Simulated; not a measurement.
**MoW5 and its competing phases**

Method: DFT PBE, scalar-relativistic, plane waves, PAW. All cells share a 420 eV cutoff and Γ-centred k meshes spaced at most about 0.3 Å⁻¹ (about 0.25 or finer for metals, 2π included). No spin polarisation.

The zero of energy is the elements' standard structures at the same level; no fitted shifts are applied.

These are static total energies at zero pressure. The k mesh leaves some 4 meV/atom of noise in the energy of each metallic cell. Spin–orbit coupling, which can matter for W, is left out.

The competitors are the elements and 1 reference phase of this chemical system (from databases or known types: MoW), relaxed at the same level; other known phases may be missing.

The candidate was reached from: Mo and W ordered on fcc sites.

```cif
data_structure
_symmetry_space_group_name_H-M 'P4/mmm'
_symmetry_Int_Tables_number 123
_cell_length_a 3.1798
_cell_length_b 3.1798
_cell_length_c 9.5418
_cell_angle_alpha 90.000
_cell_angle_beta 90.000
_cell_angle_gamma 90.000
_cell_volume 96.48
loop_
_atom_site_label
_atom_site_type_symbol
_atom_site_symmetry_multiplicity
_atom_site_Wyckoff_symbol
_atom_site_fract_x
_atom_site_fract_y
_atom_site_fract_z
_atom_site_occupancy
Mo1 Mo 1 d 0.50000 0.50000 0.50000 1
W1 W 2 g 0.00000 0.00000 0.66593 1
W2 W 2 h 0.50000 0.50000 0.83286 1
W3 W 1 a 0.00000 0.00000 0.00000 1
```

Problem. Is it stable, and against what?

Solution. Too close to call. Its formation energy is -0.001 eV/atom. The lowest competing mixture at this composition is this:

| phase | space group | source | share of atoms | ΔE_f (eV/atom) |
| --- | --- | --- | --- | --- |
| W | - | element | 0.6667 | 0.000 |
| MoW | Cmmm (No. 65) | Materials Project | 0.3333 | -0.002 |

The mixture lies at -0.001 eV/atom, and the candidate lies level with it within the noise. The candidate matches no cell in the subsets of the Crystallography Open Database and the Materials Project at hand. Checks: no imaginary mode on a 2×2×1 q mesh.
